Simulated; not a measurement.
Method: DFT PBE, scalar-relativistic, plane waves, PAW. Settings: cutoff 420 eV, Γ-centred meshes spaced at most about 0.3 Å⁻¹, and about 0.25 Å⁻¹ or finer for metals (2π included), Gaussian smearing. No spin polarisation.

Temperature and zero-point effects are left out.

Two relaxed structures of SiF5:

1.

Space group P6_3/mmc (No. 194). a = 6.024 Å, b = 6.024 Å, c = 7.357 Å, α = 90.00°, β = 90.00°, γ = 120.00°
| atom | site | symmetry | x | y | z |
| --- | --- | --- | --- | --- | --- |
| Si | 2c | -6m2 | 0.3333 | 0.6667 | 0.2500 |
| F | 6h | mm2 | 0.6436 | 0.8218 | 0.2500 |
| F | 4f | 3m. | 0.3333 | 0.6667 | 0.0202 |

2.

Space group I4/m (No. 87). a = 7.437 Å, b = 7.437 Å, c = 3.625 Å, α = 90.00°, β = 90.00°, γ = 90.00°
| atom | site | symmetry | x | y | z |
| --- | --- | --- | --- | --- | --- |
| Si | 2a | 4/m.. | 0.0000 | 0.0000 | 0.0000 |
| F | 8h | m.. | 0.7068 | 0.5830 | 0.5000 |
| F | 2b | 4/m.. | 0.0000 | 0.0000 | 0.5000 |

Problem. Which form is favoured at zero pressure, and by what margin per atom?

Solution. Cell 1 is lower, by 12 meV/atom. Cell 1 has space group P6_3/mmc (No. 194), 19.3 Å³/atom and no gap on its mesh; cell 2 has space group I4/m (No. 87), 16.7 Å³/atom and no gap. Counting F atoms around Si (those within 1.25 times the shortest such distance or 1.15 times the sum of covalent radii; a plus sign parts nearer from farther groups), cell 1 has Si 5 and cell 2 has Si 4+2. In cell 1, around Si lie 5 F at 1.62–1.69 Å; around F on a site of symmetry mm2 lies 1 Si at 1.62 Å; F on a site of symmetry 3m is surrounded by 1 Si at 1.69 Å. In cell 2, around Si lie 4 F at 1.66 Å and 2 F at 1.81 Å; F on a site of symmetry m is surrounded by 1 Si at 1.66 Å; F on a site of symmetry 4/m has 2 Si at 1.81 Å. Both come from invented guesses. The lowest form computed isn't among them: it has space group P-3m1 (No. 164), 24.5 Å³/atom and lies 196 meV/atom below the best shown.

The k mesh leaves some 4 meV/atom of noise in the energy of each metallic cell. Weakly bound directions are ill-defined at this level, which has no dispersion term (P6_3/mmc, I4/m), and this can change margins and order among such cells. In I4/m an odd number of electrons in the primitive cell allows no gap without spin; a larger cell or a magnetic state could open one. A magnetic state wasn't ruled out in cells without spin, among them P6_3/mmc, I4/m. Cells relaxed within their symmetry can be saddle points. Some types were kept out of the candidates beforehand, so the set may lack a known form.
